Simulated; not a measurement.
## Formation energy of KLuS₂ in the NaFeO2-type structure

Method: PBE, scalar-relativistic; no spin polarisation; PAW, 420 eV, Γ-centred 10×10×10 mesh, 0.05 eV Gaussian smearing. The datasets are the program's generated set soft_2.

The start was a prototype's sites filled with these elements; the Crystallography Open Database holds the compound in this structure.

Symmetry: R-3m, No. 166, trigonal system. Conventional cell: a = 3.974 Å, b = 3.974 Å, c = 22.049 Å, α = 90.00°, β = 90.00°, γ = 120.00°. Around K (site symmetry -3m) lie 6 S at 3.19 Å. Lu (site symmetry -3m) is surrounded by 6 S at 2.72 Å. S (site symmetry 3m) is surrounded by 3 Lu at 2.72 Å. (Shells end 15 % past the nearest neighbour.)

The elements were computed in their standard states with the same datasets, cutoff and functional. Total energies depend on the potentials used, so only differences within one code and one set of settings carry meaning.

Energy of the relaxed cell (4 atoms, smearing extrapolated to zero): -18081.768 eV. Elements, in eV/atom: K -1537.782, Lu -14732.426, S -902.059.

What is the formation energy?

[-18081.768 − (1 × -1537.782 + 1 × -14732.426 + 2 × -902.059)] / 4 = -1.86 eV/atom, or -179 kJ per mole of atoms.

The value is for 0 K, without zero-point energy. Uncorrected semilocal values for oxides, chalcogenides and halides often miss by tenths of an eV an atom. A negative value shows stability against the elements alone, not against other compounds or structures.

Bader charges against formal ones: K +0.79 (+1), Lu +1.93 (+3), S −1.36 (−2). The cations give up 68 % of the formal charge; Bader charges stay under formal ones because the anions' density reaches into the cations' basins.

Formal charges K⁺, Lu³⁺, S²⁻ balance and leave closed shells on every ion, so a band insulator is expected, and the gap is 2.35 eV.

Semilocal functionals underestimate band gaps, commonly by a third or more. Spin–orbit coupling, which matters for such heavy elements, is left out.

A run of the PBE single point behind this (4 atoms in its input) took 65 s (wall time) on 2 threads of Arm Neoverse V1, with a peak memory of 0.96 GiB. Command: `dft run input.yaml --threads 2 --pin off --max-ram 2662MiB --backend cpu --events-out ev --progress --plain --runs-dir out`. The host was shared, and the program was a development build.
